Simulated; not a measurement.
Formation energy of GeAt₂ (space group P-3m1, from a cell of GeI2)

Computed with an electronic-structure code (plane waves, PAW, 600 eV cutoff): LDA, scalar-relativistic, no spin polarisation, 6×6×4 k-mesh, Gaussian smearing of 0.05 eV. The datasets are the program's generated set soft_2.

This is a trial structure made by placing the elements on a prototype's sites, so it needn't be the stable form.

The structure is trigonal, space group P-3m1 (No. 164). Conventional cell: a = 4.246 Å, b = 4.246 Å, c = 6.770 Å, α = 90.00°, β = 90.00°, γ = 120.00°. Ge (site symmetry -3m) has 6 At at 3.04 Å as nearest neighbours. At (site symmetry 3m) has 3 Ge at 3.04 Å as nearest neighbours. (Neighbours are counted to 15 % beyond the shortest distance.)

The elements were computed in their standard states with the same datasets, cutoff and functional (metals past bismuth relaxed, though not below 94.5 % of their measured volumes, the rest of the way estimated from pressure and bulk modulus). The standard states of At and Fr have never been measured, so computed structures stand in. Total energies depend on the potentials used, so only differences within one code and one set of settings carry meaning.

Energy of the relaxed cell (3 atoms, smearing extrapolated to zero): -39069.945 eV. Elements, in eV/atom: Ge -4215.721, At -17426.824.

Problem. What is the formation energy?

Solution. [-39069.945 − (1 × -4215.721 + 2 × -17426.824)] / 3 = -0.19 eV/atom, or -19 kJ per mole of atoms.

The value is for 0 K, without zero-point energy. A negative value shows stability against the elements alone, not against other compounds or structures.

These numbers lack spin–orbit coupling. The cutoff lies a little under the one recommended for one of the datasets.

Wall time of the runs with 3 atoms in the input, where recorded: LDA fixed-volume relaxation (4 runs), 14 to 21 s each; LDA single point, 22 s. They ran on 4 threads of Arm Neoverse N1. Launch command: `dft run input.yaml --threads 4 --pin off --max-ram 4096MiB --backend cpu --events-out ev --progress --plain --runs-dir out`. Each time covers all that its run computed. The hosts were shared, so the times are rough. The program was a development build.
